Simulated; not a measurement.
# LaNi2Si2 (ThCr2Si2 type): a single-point run

Wanted: a converged single-point run for LaNi2Si2 (ThCr2Si2 type), and a check of what comes out. The structure is shown as the input types it.

Computed with an electronic-structure code (DFT PBE, scalar-relativistic, plane waves, PAW, unless a step's input says otherwise).

## Step 1: The starting structure

The structure is tetragonal, space group I4/mmm (No. 139). Conventional cell: a = 4.119 Å, b = 4.119 Å, c = 9.690 Å, α = 90.00°, β = 90.00°, γ = 90.00°. La (site symmetry 4/mmm) has 8 Ni at 3.18 Å and 10 Si at 3.18 to 3.56 Å as nearest neighbours. Around Ni (site symmetry -4m2) lie 4 Si at 2.35 Å. Si (site symmetry 4mm) has 4 Ni at 2.35 Å and 1 Si at 2.58 Å and 4 La at 3.18 Å as nearest neighbours.

Structure file:

```xyz
5
Lattice="-2.0595 2.0595 4.8452 2.0595 -2.0595 4.8452 2.0595 2.0595 -4.8452" Properties=species:S:1:pos:R:3 pbc="T T T"
La    0.0000    0.0000    0.0000
Ni    0.0000    2.0595    2.4226
Ni    2.0595    0.0000    2.4226
Si    0.0000    0.0000    3.5574
Si    0.0000    0.0000    6.1330
```

## Step 2: The run

input.yaml

```yaml
crystal:
  lattice:
    - [-2.0595336097, 2.0595336097, 4.8452063868]
    - [2.0595336097, -2.0595336097, 4.8452063868]
    - [2.0595336097, 2.0595336097, -4.8452063868]
  atoms:
    - { symbol: La, position: [0.0, 0.0, 0.0] }
    - { symbol: Ni, position: [0.75, 0.25, 0.5], spin: 0.8 }
    - { symbol: Ni, position: [0.25, 0.75, 0.5], spin: 0.8 }
    - { symbol: Si, position: [0.3671033456, 0.3671033456, 0.0] }
    - { symbol: Si, position: [0.6328966544, 0.6328966544, 0.0] }
basis:
  ecutwfc: "120 eV"
  ecutrho_ratio: 4
kpoints:
  mp_grid: { grid: [10, 10, 10] }
hamiltonian:
  xc: pbe
scf:
  occupations: { method: gaussian, width: 0.05 }
  max_iter: 75
output:
  forces: true
  stress: true
magnetization:
  spin_polarized: true
```

The run is started by

```sh
$ dft run input.yaml --threads 4 --pin off --max-ram 8192MiB --backend cpu --events-out ev --progress --plain --runs-dir out
```

Standard output (excerpt; [...] marks lines left out):

```text
Warning: basis.ecutwfc = 120 eV is below the records' recommended 420 eV, and the density's cutoff is lower with it unless basis.ecutrho_ratio is high enough to keep the records' density cutoff: compare with a run at a higher cutoff
Warning: basis.ecutrho_ratio = 4 (ecutrho = 480 eV) is below the records' recommended 1680 eV
Warning: RAYON_NUM_THREADS=4 ignored (pool sized by the plan → 4); use --threads N
[...]
Pseudopotentials: kind: paw
Pseudopotential: La, paw, valence charge 11, recommended cutoff 420 eV (normal), La.paw
Pseudopotential: Ni, paw, valence charge 18, recommended cutoff 420 eV (normal), Ni.paw
Pseudopotential: Si, paw, valence charge 4, recommended cutoff 420 eV (normal), Si.paw
Functional definition: PBE
[...]
Crystal: 5 atoms, lattice volume = 82.207 Å³
Basis set: ecut = 120 eV, 245 PW (Γ), exchange–correlation on 48×48×48 points (8 copies of the dense FFT grid, shifted against one another)
Bands: 34, of which v1, the nominal top of the filled ones, is band 28 counted from 1 (27 counted from 0)
Symmetry: 16 space group operations
Space group: I4/mmm (ITA 139), of the structure as read, at distance tolerance 4.3e-5 Å
Magnetic group: BNS 139.531 (UNI 1191), of the structure as read, at distance tolerance 4.3e-5 Å
k-points: 102 of 1000
[...]
Starting moments: Σ|m| = 1.6 μB on 2 of 5 sites
[...]
SCF iter   1: F=—  HF=-19026.792191 eV  |F-HF|=—  |Δ(HF+E_count)|=         —  Δρ=7.18e-1 (↑7.18e-1 ↓6.11e-1)  dr2=1.01e3  dr2_m=2.25e0  M=0.168 μB ∫|m|=0.391 μB  β_m=0.30  ethr=3.10e-3  ⟨swp⟩=7.9  Hψ=30680  notcnv=0
[...]
spin=Collinear: Kerker preconditioning applied to the charge; magnetization (m = ρ↑ − ρ↓) channel mixes plain (no charge-response kernel on spin).
[...]
SCF iter  15: F=-18652.018525 eV  HF=-18652.018525 eV  |F-HF|=1.82e-11  |Δ(HF+E_count)|=  5.38e-10  Δρ=1.44e-7 (↑1.26e-7 ↓1.44e-7)  dr2=7.44e-11  dr2_m=1.77e-13  M=-0.000 μB ∫|m|=0.000 μB  ethr=1.27e-11  ⟨swp⟩=7.1  Hψ=27517  notcnv=0
[...]
WARN: the starting moments were not kept: the SCF closed with an absolute magnetisation of 1.5e-7 μB, where they sum to 1.6 μB in size (2 sites). That is at most 0.1 of that sum. Measured as dr2_m measures the in/out step, that magnetisation stands 1.7e-15 eV from none, at or under the [...]
SCF converged after 15 iterations
Magnetization: -0.0000 μB (27.5000 up, 27.5000 down)
Absolute magnetization: 0.0000 μB (∫|ρ↑−ρ↓|, with the PAW one-centre terms)
Spin contamination: 0.0000 ħ² per cell (⟨S²⟩ above its minimum at these occupations)
Per-site moments (μB) at R_I (Å): [(-7.56788394245137e-9, 1.3116387579229165), (-3.334297967990805e-9, 0.9699807279802751), (-3.3342976983572123e-9, 0.9699807279802751), (-1.1890276488771705e-8, 0.9699807279802751), (-1.1890276701525152e-8, 0.9699807279802751)]
Free energy (F): -18652.018525 eV
[...]
E sigma→0 (E₀):  -18652.017485 eV
Entropy (-TS):   -0.002078 eV (-0.416 meV/atom)
Fermi energy:    13.336205 eV
[...]
--- Forces (eV/Å), atoms counted from 1 ---
  atom   1  La     0.00000000     0.00000000     0.00000000
  atom   2  Ni     0.00000000    -0.00000000     0.00000000
  atom   3  Ni    -0.00000000     0.00000000     0.00000000
  atom   4  Si     0.00000000    -0.00000000     1.32553220
  atom   5  Si    -0.00000000    -0.00000000    -1.32553220
[...]
--- Stress (GPa, compression-positive) ---
     -122.656024       0.000000       0.000000
        0.000000    -122.656024      -0.000000
        0.000000       0.000000     -90.174457
  P = ⅓ Tr σ = -111.8288 GPa (-1118.288 kbar)
```

It took 5.3 s on 4 threads of Arm Neoverse V1, shared host; peak memory 0.42 GiB.

## Step 3: A second look at the input

This run ends as converged, with warnings (cutoff below recommended, seeded moment not kept). It gives a pressure of -112 GPa, which is large.

The suspect setting: basis.ecutwfc is 120 eV. The cutoff lies far under what these potentials need. The potentials' recommended cutoff is 420 eV.

To check: set basis.ecutwfc to 420.

## Step 4: Second run, to compare

Besides the cure, the input differs in starting moments or positions, scf.max_iter, kpoints.band_path, scf.lower_state_search, scf.n_extra_bands, output requests, the start file.

input.yaml

```yaml
crystal:
  lattice:
    - [-2.0595336097, 2.0595336097, 4.8452063868]
    - [2.0595336097, -2.0595336097, 4.8452063868]
    - [2.0595336097, 2.0595336097, -4.8452063868]
  atoms:
    - { symbol: La, position: [0.0, 0.0, 0.0] }
    - { symbol: Ni, position: [0.75, 0.25, 0.5], spin: 0.05 }
    - { symbol: Ni, position: [0.25, 0.75, 0.5], spin: 0.05 }
    - { symbol: Si, position: [0.3671033456, 0.3671033456, 0.0] }
    - { symbol: Si, position: [0.6328966544, 0.6328966544, 0.0] }
basis:
  ecutwfc: 420
  ecutrho_ratio: 4
kpoints:
  mp_grid: { grid: [10, 10, 10] }
  band_path:
    path:
      - [[0.0, 0.0, 0.0], [0.0, 0.0, 0.5], [0.25, 0.25, 0.25], [0.0, 0.5, 0.0], [0.0, 0.0, 0.0], [0.5, 0.5, -0.5], [0.29517032, 0.70482968, -0.29517032]]
      - [[-0.29517032, 0.29517032, 0.29517032], [0.0, 0.0, 0.0]]
      - [[0.0, 0.0, 0.5], [-0.09034065, 0.09034065, 0.5]]
      - [[0.5, 0.5, -0.09034065], [0.5, 0.5, -0.5]]
    npoints: 14
hamiltonian:
  xc: pbe
scf:
  occupations: { method: gaussian, width: 0.05 }
  lower_state_search: "off"
  n_extra_bands: 21
output:
  forces: true
  stress: true
  eigenvalues: true
  populations: true
  hubbard: { sites: [{ species: La, l: f }] }
  dos: { projected: true, de: 0.02, nscf_kmesh: { grid: [15, 15, 15] } }
  bader: true
  write_density: true
  write_potential: true
  elf: true
  volumetric_format: npy
magnetization:
  spin_polarized: true
checkpoint:
  read: start.run
  write: ck
  compress: false
  write_wavefunctions: false
  write_every: 100000
```

The run is started by

```sh
$ dft run input.yaml --threads 4 --pin off --max-ram 8192MiB --backend cpu --events-out ev --progress --plain --runs-dir out
```

From the output:

```text
[...]
Basis set: ecut = 420 eV, 1629 PW (Γ), FFT grids on a1+a3, a2+a3, a3, exchange–correlation on 60×60×80 points (8 copies of the dense FFT grid, shifted against one another)
[...]
Magnetic group: BNS 139.531 (UNI 1191), of the structure as read, at distance tolerance 4.3e-5 Å
k-points: 102 of 1000
[...]
SCF iter   1: F=—  HF=-19205.045650 eV  |F-HF|=—  |Δ(HF+E_count)|=         —  Δρ=5.19e-7 (↑5.18e-7 ↓5.19e-7)  dr2=5.68e-10  dr2_m=4.90e-15  M=0.000 μB ∫|m|=0.000 μB  β_m=0.30  ethr=2.73e-7  ⟨swp⟩=3.3  Hψ=67731  notcnv=0
[...]
preconditioner: auto → Kerker (q_TF=auto, 2.552 Å⁻¹)  [metal: Δε(μ)=0.009 eV  Ē_g=10.137 eV  σ=0.050 eV  W_gap=0.11  n_scr=30 (ndim 8)  ℏωp=24.9 eV  f_vac=0.000  D(μ)=4.35/eV (n_scr^D=36)]
[...]
SCF iter   2: F=—  HF=-19205.045645 eV  |F-HF|=—  |Δ(HF+E_count)|=   4.26e-6  Δρ=7.63e-7 (↑7.63e-7 ↓7.63e-7)  dr2=1.32e-9  dr2_m=4.05e-16  M=0.000 μB ∫|m|=0.000 μB  β_m=0.30  ethr=1.03e-12  ⟨swp⟩=11.0  Hψ=52498  notcnv=0
SCF iter   3: F=-19205.045645 eV  HF=-19205.045645 eV  |F-HF|=1.16e-10  |Δ(HF+E_count)|=  1.09e-10  Δρ=2.31e-7 (↑2.31e-7 ↓2.31e-7)  dr2=1.08e-10  dr2_m=3.19e-16  M=0.000 μB ∫|m|=0.000 μB  ethr=1.03e-12  ⟨swp⟩=4.0  Hψ=37745  notcnv=0
[...]
SCF converged after 3 iterations
Magnetization: 0.0000 μB (27.5000 up, 27.5000 down)
[...]
Free energy (F): -19205.045645 eV
[...]
E sigma→0 (E₀):  -19205.042929 eV
[...]
Fermi energy:    13.092978 eV
[...]
  P = ⅓ Tr σ = 0.0174 GPa (0.174 kbar)
[...]
```

Run time: 57 s. Hardware: 4 threads of Arm Neoverse V1, shared host; peak memory 1.4 GiB.

The maps below are laid out on this run's own conventional cell (a, b, c = 4.119, 4.119, 9.690 Å).

Density in a lattice plane of the grid's cell (edges 4.12 and 9.69 Å, at 0.000 of the third edge), which holds La and Ni and Si.

Ten even steps from '0' (0.07 e/Å³) to '9' (53.09 e/Å³):
```
0000000000
0000000000
0000000000
0000010000
0000292000
0000010000
0000000000
0000000000
0000000000
0000000000
0000000000
0000000000
0000000000
0000010000
0000292000
0000010000
0000000000
0000000000
0000000000
0000000000
```
Columns run along the first of these edges and rows up along the second, over one cell in 10 and 20 even steps from the bottom left corner. Atoms in the plane (fractional): La at (0.00, 0.00), Ni at (0.50, 0.75), Ni at (0.50, 0.25), Si at (0.00, 0.37), Si at (0.00, 0.63).

ELF in the same plane.

Ten even steps from '0' (0.03) to '9' (0.83):
```
6992121299
9831343138
0012222210
1221343122
5532585235
4672343276
4386222683
3387545783
8875323578
9863101368
8875323578
3387545783
4386222683
4672343276
5532585235
1221343122
0012222210
9831343138
6992121299
0494000494
```
Columns run along the first of these edges and rows up along the second, over one cell in 10 and 20 even steps from the bottom left corner. Atoms in the plane (fractional): La at (0.00, 0.00), Ni at (0.50, 0.75), Ni at (0.50, 0.25), Si at (0.00, 0.37), Si at (0.00, 0.63).

Both are smooth fields of the valence electrons: close to the nuclei they are not physical.

Maxima of ELF outside the ion cores: 0.80 on the Si–Si line, 1.1 Å from Si; 0.76 on the Si–Ni line, 0.9 Å from Si.

| run | ending | energy change | pressure (GPa) | gap (eV) | force (eV/Å) | cycles | time |
| --- | --- | --- | --- | --- | --- | --- | --- |
| first try | converged | +110.61 eV/atom | -111.8 | 0.00 | 1.33 | 15 | 5.3 s |
| second try | converged | 0 | 0.0 | 0.00 | 0.00 | - | 57 s |

## Step 5: Outcome

```
                           quantity                      value
                          first try   converged, 15 SCF cycles
                 fault in the input         cutoff far too low
                         second try    converged, 3 SCF cycles
energy (zero set by the potentials)             -19205.0456 eV
                           pressure                   0.02 GPa
                    gap on the mesh  none (metal on this mesh)
                      largest force                 0.000 eV/Å
```

What this shows: Both runs converge, but the first lies +110.61 eV/atom from the second; on mending, the pressure goes from -111.8 to 0.0 GPa, the largest force goes from 1.33 to 0.00 eV/Å. The second, on usual settings, is the one to trust of the two, though its own convergence isn't tested here.
